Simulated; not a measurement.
Structure optimisation: silicon, fcc

Computed with DFT, PBE, plane waves (420 eV) with PAW, scalar-relativistic.

k-point mesh 14×14×14, Fermi-Dirac smearing 0.1 eV, no spin polarisation. Cell and atoms relax.

Starting structure:

```yaml
crystal:
  lattice:
    - [0.0, 1.9581061854, 1.9581061854]
    - [1.9581061854, 0.0, 1.9581061854]
    - [1.9581061854, 1.9581061854, 0.0]
  atoms:
    - { symbol: Si, position: [0.0, 0.0, 0.0] }
hamiltonian:
  xc: pbe
  pseudopotentials:
    kind: paw
    paw:
      Si: "pseudopotentials/Si.paw"
basis:
  ecutwfc: 420
  fft_grid_basis: typed
kpoints:
  mp_grid: { grid: [14, 14, 14], shift: [0, 0, 0] }
magnetization:
  spin_polarized: false
scf:
  occupations: { method: fermi_dirac, width: 0.1 }
relax:
  max_steps: 60
  f_tol: 0.01
  cell: {}
output:
  write_density: true
  write_potential: true
  elf: true
  volumetric_format: npy
```

Task: What cell does the relaxation end in?

Result: Fm-3m with a = 3.866 Å; 14.44 Å³ per atom against 15.02 at the start (-3.8 %).

Task: How much energy does the relaxation gain?

Result: 5.5 meV per atom.

Path of the relaxation (the plane waves are chosen anew near the end, which can shift the energy a little):

```csv
step,E − E(final) (meV/atom),V (Å³/atom),P (GPa),max force (eV/Å)
0,5.53,15.015,-2.96,0.000
1,0.33,14.591,-0.84,0.000
2,-0.10,14.430,0.06,0.000
3,-0.10,14.440,0.00,0.000
4,0.00,14.440,-0.02,0.000
```

Timing: the PBE relaxation behind this took 5.1 s (wall time) on one thread of Intel Xeon Platinum 8259CL (Skylake/Cascade Lake). Command: `dft run input.yaml --threads 1 --pin off --max-ram 3584MiB --backend cpu --events-out ev --progress --plain --runs-dir out`. The host was shared with other jobs. The program was a development build.
